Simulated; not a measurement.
Input

```yaml
crystal:
  lattice:
    - [3.0770374713, 0.0, 0.0]
    - [-1.5385187356, 2.6647926185, 0.0]
    - [0.0, 0.0, 4.6958290262]
  atoms:
    - { symbol: As, position: [0.3333333333, 0.6666666667, 0.25] }
    - { symbol: As, position: [0.6666666667, 0.3333333333, 0.75] }
hamiltonian:
  xc: pbe
  pseudopotentials:
    kind: paw
    paw:
      As: "pseudopotentials/As.paw"
basis:
  ecutwfc: 420
  fft_grid_basis: typed
kpoints:
  mp_grid: { grid: [6, 6, 4], shift: [0, 0, 0] }
magnetization:
  spin_polarized: false
scf:
  occupations: { method: fermi_dirac, width: 0.1 }
```

Output

```
Engine: dft, aarch64-unknown-linux-gnu
Pseudopotentials: kind: paw
Pseudopotential: As, paw, valence charge 15, recommended cutoff 420 eV (normal) 
Functional definition: PBE
  parameter kappa = 0.804
  parameter beta = 0.06672455060314922
  exchange = pbe_x(kappa = kappa, mu = beta*pi^2/3)
  correlation = pbe_c(beta = beta)
Crystal: 2 atoms, lattice volume = 38.504 Å³
Basis set: ecut = 420 eV, 747 PW (Γ)
Bands: 19, of which v1, the nominal top of the filled ones, is band 15 counted from 1 (14 counted from 0)
Symmetry: 24 space group operations
Space group: P63/mmc (ITA 194), of the structure as read, at distance tolerance 3.4e-5 Å
k-points: 21 of 144
Non-local potential: As, projectors of the file, l = 0: 2, l = 1: 2, l = 2: 3, l = 3: 1
PAW form: soft (Blöchl's): semilocal exchange-correlation on the pseudo side does not see the compensation charge
PAW one-centre angular grid: As, 590 points (default); XC on 64 Gauss nodes
Initial density: superposition of atomic densities (neutral atoms: chi_scale 0, normalization atom), corrected by the library's trained network
Initial wavefunctions: pseudopotential atomic-orbital guess
Functional: x = pbe(κ = 0.804, μ = 0.2195149727645171), c = pbe(β = 0.06672455060314922)
SCF iter   1: F=—  HF=-9711.272821 eV  |F-HF|=—  |Δ(HF+E_count)|=         —  Δρ=2.41e-3  dr2=1.21e-3  ethr=1.77e-3  ⟨swp⟩=5.2  Hψ=1745  notcnv=0
SCF iter   2: F=—  HF=-9711.272982 eV  |F-HF|=—  |Δ(HF+E_count)|=   1.61e-4  Δρ=1.49e-3  dr2=4.83e-4  ethr=4.02e-6  ⟨swp⟩=1.4  Hψ=591  notcnv=0
SCF iter   3: F=—  HF=-9711.273246 eV  |F-HF|=—  |Δ(HF+E_count)|=   2.64e-4  Δρ=1.68e-4  dr2=9.34e-6  ethr=1.61e-6  ⟨swp⟩=2.0  Hψ=513  notcnv=0
SCF iter   4: F=—  HF=-9711.273231 eV  |F-HF|=—  |Δ(HF+E_count)|=   1.55e-5  Δρ=5.88e-5  dr2=6.17e-7  ethr=3.11e-8  ⟨swp⟩=2.0  Hψ=709  notcnv=0
iter 5 did not close the SCF: its close was put off for the readings that it lacked (scf_convergence_deferred on its scf_iter line)
SCF iter   5: F=-9711.273231 eV  HF=-9711.273231 eV  |F-HF|=1.52e-8  |Δ(HF+E_count)|=   3.72e-7  Δρ=5.06e-6  dr2=9.47e-9  ethr=2.06e-9  ⟨swp⟩=2.9  Hψ=680  notcnv=0
SCF iter   6: F=-9711.273231 eV  HF=-9711.273231 eV  |F-HF|=8.37e-11  |Δ(HF+E_count)|=   7.73e-9  Δρ=6.62e-7  dr2=7.34e-11  ethr=3.16e-11  ⟨swp⟩=1.0  Hψ=1192  notcnv=0
SCF 1 converged in 6 iterations: F = -9711.273231 eV  dr2 = 7.34e-11
SCF converged after 6 iterations
Free energy (F): -9711.273231 eV
Harris-Foulkes:  -9711.273231 eV  (|F-HF|=8.37e-11)
Internal energy: -9711.229916 eV  (E = F + TS)
E sigma→0 (E₀):  -9711.251574 eV
Entropy (-TS):   -0.043315 eV (-21.658 meV/atom)
Fermi energy:    12.291471 eV
--- Per-component energies (eV) ---
  E_band       = -415.956945
  E_kinetic    = 203.782006
  E_local      = -2927.261572  (includes V_loc(G=0)·N_el)
  E_nonlocal   = -1342.320825
  E_hartree    = 1670.015757
  E_xc         = -158.523076
  E_vxc        = -158.455592  (∫ρ·V_xc dr)
  E_paw        = -3667.716203  (= ΣΔE_a)
  E_vpaw       = 468.267459  (= ΣTr[D̂ρ^β])
  E_aug_tail   = 0.000015  (compensation charges beyond the density's cutoff)
  E_ewald      = -3489.206018
  E_smearing   = -0.043315  (= −TS)
  E_closure    = 0.000000  (closes the sum)
  Σ components = -9711.273231   (vs F -9711.273231, Δ=0.00e0)
```

Command:

```sh
dft run input.yaml --threads 4 --pin off --max-ram 8192MiB --backend cpu --events-out ev --progress --plain --runs-dir out
```

On 4 threads of Arm Neoverse V1 (shared host) this took about 0.34 s of wall time and 0.9 s of CPU time, with 0.27 GiB at the peak.
